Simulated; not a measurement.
# Zr/AlN/Mg: conductance against the thickness of the layer, part 2 of 7

Aim: the conductance of Zr/AlN/Mg junctions as the barrier thickens. The lower electrode is Zr hcp(0001), the upper one Mg hcp(0001); the barrier is AlN zinc blende(111) (whole bilayers). In the first transport cell, after relaxation, the nearest pair of electrode and barrier is Zr–N at 2.12 Å, along the normal, at the lower face and Mg–Al at 3.18 Å, at a slant, at the upper one. All share a net of side 3.23 Å, which strains the lower electrode by +0.0 %, the upper one by +1.2 % and the barrier by +3.8 %, against typed lattice constants near PBE's. The first steps treat the bulk electrodes alone.

PBE DFT, plane waves, PAW files (the session's first sound run).

So far. Step 3 (The strained electrode, electrode Mg hcp(0001)): Little changed from the start: no atom moved by 0.005 Å and no cell edge by 0.1 %.

## (4) Relaxing the interfaces

System of this step: Zr/AlN/Mg. The cell holds 14 atoms: 4 Zr, 3 N, 3 Al and 4 Mg. Cell: a = 3.230 Å, b = 3.230 Å, c = 41.456 Å, α = 90.0°, β = 90.0°, γ = 120.0°. Vacuum lies along c.

Tunnelling depends exponentially on distance, so the interfaces are relaxed first. A short slab in vacuum serves: only the barrier and the layers next to it are taken over, and later cells can add or drop layers in the barrier's middle. The dipole correction removes the field that unlike faces would set up across the vacuum.

The input, input.yaml:

```yaml
crystal:
  lattice:
    - [3.23, 0.0, 0.0]
    - [-1.615, 2.7972620542, 0.0]
    - [0.0, 0.0, 41.4555793013]
  atoms:
    - { symbol: Zr, position: [0.0, 0.0, 0.1929776434] }
    - { symbol: Zr, position: [0.33333333, 0.66666667, 0.2553335444] }
    - { symbol: Zr, position: [0.0, 0.0, 0.3176894455] }
    - { symbol: Zr, position: [0.33333333, 0.66666667, 0.3800453465] }
    - { symbol: "N", position: [0.33333333, 0.66666667, 0.4405920821] }
    - { symbol: Al, position: [0.66666667, 0.33333333, 0.4555025072] }
    - { symbol: "N", position: [0.66666667, 0.33333333, 0.5002337826] }
    - { symbol: Al, position: [0.0, 0.0, 0.5151442077] }
    - { symbol: "N", position: [0.0, 0.0, 0.5598754831] }
    - { symbol: Al, position: [0.33333333, 0.66666667, 0.5747859082] }
    - { symbol: Mg, position: [0.66666667, 0.33333333, 0.6208793128] }
    - { symbol: Mg, position: [0.33333333, 0.66666667, 0.6829269941] }
    - { symbol: Mg, position: [0.66666667, 0.33333333, 0.7449746753] }
    - { symbol: Mg, position: [0.33333333, 0.66666667, 0.8070223566] }
kpoints:
  mp_grid: { grid: [8, 8, 1] }
scf:
  occupations: { method: fermi_dirac, width: 0.1 }
  max_iter: 150
hamiltonian:
  xc: pbe
efield:
  axis: 3
  dipole_correction: true
relax:
  f_tol: 0.04
  max_steps: 60
output:
  forces: true
```

Started as:

```sh
dft run input.yaml --threads 4 --pin off --max-ram 12288MiB --backend cpu --events-out ev --progress --plain --runs-dir out
```

Numbers of over 12 decimals in the logs are rounded to 6 here.

What it wrote:

```text
[...]
Crystal: 14 atoms, lattice volume = 374.558 Å³
Basis set: ecut = 420 eV, 7483 PW (Γ), exchange–correlation on 48×48×576 points (8 copies of the dense FFT grid, shifted against one another)
Bands: 70, of which v1, the nominal top of the filled ones, is band 56 counted from 1 (55 counted from 0)
Symmetry: 6 space group operations
[...]
k-points: 10 of 64 (time reversal used)
[...]
SCF iter   1: F=—  HF=-27199.537118 eV  |F-HF|=—  |Δ(HF+E_count)|=         —  Δρ=5.24e-3  dr2=6.09e0  ethr=1.77e-3  p=0.025 e·Å  D=1.20e-2 V/Å  ΔV_dip=-0.50 eV  dr2_dipole=4.05e-2  V_vac-E_F(+/−)=3.57/4.06 eV  ⟨swp⟩=14.7  Hψ=3987  notcnv=0
efield: sawtooth ramp at fractional position 0.9500 (placed from the atoms, in the widest stretch of the axis that holds none; the zero of the levels goes with the place), width 0.1000; the density the first Hamiltonian is built on has a dipole p = 0.025 e·Å; the dipole correction subtracts the counter field D = 1.20e-2 V/Å, which shifts the + side's vacuum level by -0.50 eV against the − side's; the planar-averaged density in the ramp window peaks in size at 8.6e-5 e/Å³
[...]
SCF iter   2: F=—  HF=-27199.440895 eV  |F-HF|=—  |Δ(HF+E_count)|=   9.62e-2  Δρ=1.63e-3  dr2=1.62e-1  ethr=1.77e-3  p=0.021 e·Å  D=9.91e-3 V/Å  ΔV_dip=-0.41 eV  dr2_dipole=8.57e-4  V_vac-E_F(+/−)=3.75/4.16 eV  ⟨swp⟩=2.4  Hψ=831  notcnv=0
[...]
SCF iter   6: F=-27199.435603 eV  HF=-27199.435632 eV  |F-HF|=2.82e-5  |Δ(HF+E_count)|=   8.23e-6  Δρ=3.86e-5  dr2=2.16e-5  ethr=3.57e-8  p=0.019 e·Å  D=9.17e-3 V/Å  ΔV_dip=-0.38 eV  dr2_dipole=1.31e-5  V_vac-E_F(+/−)=3.79/4.17 eV  ⟨swp⟩=3.5  Hψ=2603  notcnv=0
WARN: efield: at this solve's end the planar-averaged density reaches 3.10e-5 e/Å³ inside the ramp window [0.9259, 0.0741] (bound 1e-5 e/Å³); the window's nearer edge stands 4.93 Å from this solve's nearest atom along the axis. Its work functions, free energy, forces, stress, dipole, levels and responses can be off, and this figure does not tell by how much. A short vacuum, a low `basis.ecutwfc` or `basis.ecutrho_ratio` and negative occupations (`scf.occupations.method`) can put density there. See the manual's quickstart, § The vacuum guard
SCF 1 converged in 6 iterations: F = -27199.435603 eV  dr2 = 2.16e-5
[...]
relax step   1: F+E_penalty+E_count = -27199.43560343 eV  Δ(F+E_penalty+E_count) = +0.000e0 eV  max|allowed force component| = 2.211e0 eV/Å  Δτ_max = 0.0000 Å  (6 SCF iters, dr2 threshold 4.00e-5 eV, accepted)
[...]
SCF iter   1: F=—  HF=-27200.538011 eV  |F-HF|=—  |Δ(HF+E_count)|=         —  Δρ=9.64e-3  dr2=2.36e0  ethr=2.11e-3  p=0.019 e·Å  D=9.17e-3 V/Å  ΔV_dip=-0.38 eV  dr2_dipole=5.42e-2  V_vac-E_F(+/−)=3.76/4.14 eV  ⟨swp⟩=1.0  Hψ=2666  notcnv=0
efield: sawtooth ramp at fractional position 0.9500 (handed on by an earlier solve), width 0.1000; the density the first Hamiltonian is built on has a dipole p = 0.019 e·Å; the dipole correction subtracts the counter field D = 9.17e-3 V/Å, which shifts the + side's vacuum level by -0.38 eV against the − side's; the planar-averaged density in the ramp window peaks in size at 2.7e-5 e/Å³
[...]
SCF iter   2: F=—  HF=-27200.382182 eV  |F-HF|=—  |Δ(HF+E_count)|=   1.56e-1  Δρ=5.09e-3  dr2=3.50e-1  ethr=2.10e-3  p=0.017 e·Å  D=8.08e-3 V/Å  ΔV_dip=-0.33 eV  dr2_dipole=3.19e-2  V_vac-E_F(+/−)=3.80/4.13 eV  ⟨swp⟩=2.7  Hψ=1234  notcnv=0
[...]
SCF iter   7: F=-27200.341766 eV  HF=-27200.341769 eV  |F-HF|=3.22e-6  |Δ(HF+E_count)|=   7.04e-6  Δρ=3.65e-5  dr2=7.30e-6  ethr=4.72e-8  p=0.018 e·Å  D=8.78e-3 V/Å  ΔV_dip=-0.36 eV  dr2_dipole=1.63e-6  V_vac-E_F(+/−)=3.81/4.17 eV  ⟨swp⟩=4.6  Hψ=2167  notcnv=0
[...]
SCF 2 converged in 7 iterations: F = -27200.341766 eV  dr2 = 7.30e-6
relax step   2: F+E_penalty+E_count = -27200.34176572 eV  Δ(F+E_penalty+E_count) = -9.062e-1 eV  max|allowed force component| = 1.027e0 eV/Å  Δτ_max = 0.1953 Å  (7 SCF iters, dr2 threshold 1.00e-4 eV, accepted)
SCF iter   1: F=—  HF=-27200.918707 eV  |F-HF|=—  |Δ(HF+E_count)|=         —  Δρ=1.25e-2  dr2=5.40e0  ethr=3.10e-3  p=0.018 e·Å  D=8.78e-3 V/Å  ΔV_dip=-0.36 eV  dr2_dipole=5.48e-2  V_vac-E_F(+/−)=3.82/4.18 eV  ⟨swp⟩=5.2  Hψ=2092  notcnv=0
[...]
SCF iter   6: F=-27200.669019 eV  HF=-27200.669058 eV  |F-HF|=3.82e-5  |Δ(HF+E_count)|=   1.52e-5  Δρ=7.77e-5  dr2=5.40e-5  ethr=5.88e-8  p=0.018 e·Å  D=8.75e-3 V/Å  ΔV_dip=-0.36 eV  dr2_dipole=1.97e-6  V_vac-E_F(+/−)=3.81/4.18 eV  ⟨swp⟩=3.1  Hψ=2573  notcnv=0
[...]
SCF 3 converged in 6 iterations: F = -27200.669019 eV  dr2 = 5.40e-5
relax step   3: F+E_penalty+E_count = -27200.66901936 eV  Δ(F+E_penalty+E_count) = -3.273e-1 eV  max|allowed force component| = 1.052e0 eV/Å  Δτ_max = 0.1951 Å  (6 SCF iters, dr2 threshold 6.59e-5 eV, accepted)
[...]
relax step   4: F+E_penalty+E_count = -27200.74644612 eV  Δ(F+E_penalty+E_count) = -7.743e-2 eV  max|allowed force component| = 2.199e-1 eV/Å  Δτ_max = 0.1961 Å  (6 SCF iters, dr2 threshold 1.00e-4 eV, accepted)
[...]
relax step   5: F+E_penalty+E_count = -27200.75513176 eV  Δ(F+E_penalty+E_count) = -8.686e-3 eV  max|allowed force component| = 1.398e-1 eV/Å  Δτ_max = 0.1078 Å  (7 SCF iters, dr2 threshold 3.02e-6 eV, accepted)
[...]
relax step   6: F+E_penalty+E_count = -27200.75568900 eV  Δ(F+E_penalty+E_count) = -5.572e-4 eV  max|allowed force component| = 1.158e-1 eV/Å  Δτ_max = 0.0269 Å  (8 SCF iters, accepted)
[...]
relax step   7: F+E_penalty+E_count = -27200.75648529 eV  Δ(F+E_penalty+E_count) = -7.963e-4 eV  max|allowed force component| = 7.602e-3 eV/Å  Δτ_max = 0.0139 Å  (5 SCF iters, dr2 threshold 5.42e-6 eV, accepted)
[...]
SCF iter   4: F=-27200.756486 eV  HF=-27200.756486 eV  |F-HF|=3.78e-8  |Δ(HF+E_count)|=   2.60e-9  Δρ=2.52e-6  dr2=4.63e-8  ethr=8.93e-11  p=0.022 e·Å  D=1.05e-2 V/Å  ΔV_dip=-0.43 eV  dr2_dipole=2.01e-9  V_vac-E_F(+/−)=3.75/4.18 eV  ⟨swp⟩=4.4  Hψ=2079  notcnv=0
[...]
SCF 8 converged in 4 iterations: F = -27200.756486 eV  dr2 = 4.63e-8
relax step   8: F+E_penalty+E_count = -27200.75648637 eV  Δ(F+E_penalty+E_count) = -1.079e-6 eV  max|allowed force component| = 7.540e-3 eV/Å  Δτ_max = 0.0000 Å  (4 SCF iters, accepted)
SCF converged after 4 iterations
Free energy (F): -27200.756486 eV
[...]
Internal energy: -27200.498194 eV  (E = F + TS)
E sigma→0 (E₀):  -27200.627340 eV
Entropy (-TS):   -0.258293 eV (-18.449 meV/atom)
Fermi energy:    5.208006 eV
Dipole field:    D = 0.010418 V/Å  (p = 0.021564 e·Å, saw-weighted, corrected)
Work function:   Φ+ = 3.7487 eV   Φ− = 4.1810 eV
Levels:          The Fermi level and band energies are counted from a zero that moves with the ramp; work functions are not
Vacuum region:   at the solve's end the planar-averaged density reaches 4.29e-5 e/Å³ inside the ramp window [0.9259, 0.0741] (bound 1e-5 e/Å³)
[...]
--- Forces (eV/Å), atoms counted from 1 ---
  atom   1  Zr     0.00000000     0.00000000    -0.00754022
  atom   2  Zr     0.00000000    -0.00000000     0.00280297
  atom   3  Zr     0.00000000     0.00000000     0.00449560
  atom   4  Zr    -0.00000000    -0.00000000     0.00211924
  atom   5  N      0.00000000     0.00000000    -0.00067752
  atom   6  Al     0.00000000    -0.00000000     0.00193883
  atom   7  N     -0.00000000     0.00000000     0.00073779
  atom   8  Al     0.00000000    -0.00000000    -0.00147826
  atom   9  N     -0.00000000     0.00000000     0.00101519
  atom  10  Al     0.00000000    -0.00000000    -0.00284042
  atom  11  Mg    -0.00000000     0.00000000    -0.00032555
  atom  12  Mg     0.00000000    -0.00000000     0.00032727
  atom  13  Mg    -0.00000000     0.00000000    -0.00042444
  atom  14  Mg     0.00000000    -0.00000000    -0.00015458
  max |Σ_I F_I| component: 4.09e-6 eV/Å
--- Relaxed structure (8 steps of the walk, 8 accepted, 0 SCFs on fresh bases) ---
  F+E_penalty+E_count = -27200.75648637 eV   max|allowed force component| = 7.540e-3 eV/Å
  atoms:
    - { symbol: Zr, position: [1.7881180865985994e-17, -2.190235936762485e-17, 0.194041] }
    - { symbol: Zr, position: [0.333333, 0.666667, 0.253118] }
    - { symbol: Zr, position: [1.2268219770153792e-17, -2.1902359367624843e-17, 0.315799] }
    - { symbol: Zr, position: [0.333333, 0.666667, 0.382518] }
    - { symbol: N, position: [0.333333, 0.666667, 0.433628] }
    - { symbol: Al, position: [0.666667, 0.333333, 0.446891] }
    - { symbol: N, position: [0.666667, 0.333333, 0.493196] }
    - { symbol: Al, position: [1.1640263535477568e-18, -2.1902359367624822e-17, 0.507409] }
    - { symbol: N, position: [4.174452140380802e-18, -2.1902359367624822e-17, 0.553725] }
    - { symbol: Al, position: [0.333333, 0.666667, 0.568768] }
    - { symbol: Mg, position: [0.666667, 0.333333, 0.631040] }
    - { symbol: Mg, position: [0.333333, 0.666667, 0.693666] }
    - { symbol: Mg, position: [0.666667, 0.333333, 0.755871] }
    - { symbol: Mg, position: [0.333333, 0.666667, 0.818313] }
```

Elapsed: 40 s, on 4 threads of Arm Neoverse V1, shared host; peak memory 0.94 GiB; 2.5 min of CPU time.

Step by step:

```
step  energy less that of the first step (eV)  largest force component (eV/Å)
   1                                   0.0000                          2.2109
   2                                  -0.9062                          1.0266
   3                                  -1.2334                          1.0517
   4                                  -1.3108                          0.2199
   5                                  -1.3195                          0.1398
   6                                  -1.3201                          0.1158
   7                                  -1.3209                          0.0076
   8                                  -1.3209                          0.0075
```

Forces are held to the 6 operations that the run works with; a distortion that breaks them can't arise in this run.

The atoms that moved most (Å):

```csv
atom,dx,dy,dz,length
Mg14,0.000,0.000,0.468,0.468
Mg13,0.000,0.000,0.452,0.452
Mg12,0.000,0.000,0.445,0.445
Mg11,0.000,0.000,0.421,0.421
Al6,0.000,0.000,-0.357,0.357
Al8,0.000,0.000,-0.321,0.321
N7,0.000,0.000,-0.292,0.292
N5,0.000,0.000,-0.289,0.289
```

Numbers from this step:

| Quantity | Value |
| --- | --- |
| free energy | -27200.7565 eV |
| Fermi energy | 5.208 eV |

The largest force component on a free atom ends at 0.0075 eV/Å. At one or more of this run's solves the program warned of density in the dipole ramp over its bound, where dipole, forces and levels can be off.

[end of part 2 of 7]

[Logs are printed without paths, hosts, clocks, repeated set-up lines and the standing remarks that a program may print on its own settings, such as how far it seeks lower states.]

[Hosts, paths, dates, database ids (printed as entryN), source tags and the programs' standing remarks are cut or masked in the printed files.]
